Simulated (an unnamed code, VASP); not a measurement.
# One calculation of BN, two programs

File INCAR:

```
  ALGO = Normal
  DIPOL = 0.5 0.5 0.500
  EDIFF = 1E-7
  EDIFFG = -0.01
  ENCUT = 520
  GGA = PE
  IBRION = 2
  IDIPOL = 3
  ISIF = 2
  ISMEAR = 0
  IVDW = 12
  LASPH = True
  LCHARG = False
  LDIPOL = True
  LREAL = False
  LWAVE = False
  NELM = 100
  NSW = 60
  PREC = Accurate
  SIGMA = 0.02
```

Contents of KPOINTS:

```
k-points
0
Gamma
  12 12 1
```

Contents of POSCAR:

```
BN
1.0
    2.6342817570      0.0000000000      0.0000000000
   -1.3171408785      2.1727189736      0.0000000000
    0.0000000000      0.0000000000     28.0000000000
B N
1 1
Direct
    0.3333333333      0.6666666667      0.5000000000
    0.6666666667      0.3333333333      0.5000000000
```

Input for the unnamed code:

```yaml
crystal:
  lattice:
    - [2.634281757, 0.0, 0.0]
    - [-1.3171408785, 2.1727189736, 0.0]
    - [0.0, 0.0, 28.0]
  atoms:
    - { symbol: B, position: [0.3333333333, 0.6666666667, 0.5] }
    - { symbol: "N", position: [0.6666666667, 0.3333333333, 0.5] }
  periodic: [true, true, false]
basis:
  ecutwfc: 420
kpoints:
  mp_grid: { grid: [12, 12, 1] }
  band_path:
    path:
      - [0, 0, 0]
      - [0.5, 0, 0]
      - [0.333333333333, 0.333333333333, 0]
      - [0, 0, 0]
    npoints: 8
hamiltonian:
  xc: pbe
  dispersion: d3bj
scf:
  occupations: { method: gaussian, width: 0.02 }
output:
  forces: true
  stress: true
  eigenvalues: true
relax:
  adjacent_minimum: "off"
  f_tol: 0.01
  max_steps: 40
```

Change from the starting cell: strain along x +0.050, atoms relaxed.

Alike in both runs: task relaxation of the atoms; functional PBE; dispersion D3(BJ); k mesh 12 × 12 × 1; occupations gaussian, width 0.02 eV; no spin polarisation.

|  | VASP | unnamed code |
| --- | --- | --- |
| version | VASP 6.6.1 | unnamed code |
| potentials or method | VASP PAW PBE potentials, release 64 (B, N) | scalar-relativistic, plane waves, PAW |
| plane-wave cutoff (eV) | 520 | 420 |
| valence electrons in the cell | 8 | 8 |

|  | VASP | unnamed code | unnamed code less VASP |
| --- | --- | --- | --- |
| gap on the k mesh at the Fermi level, each at its own relaxed structure (eV) | 4.50 | 4.50 | +0.002 |
| energy change over the relaxation (meV/atom) | -1 | -1 | 0.0 |

The unnamed code warned: «stress_scf_threshold_loose».
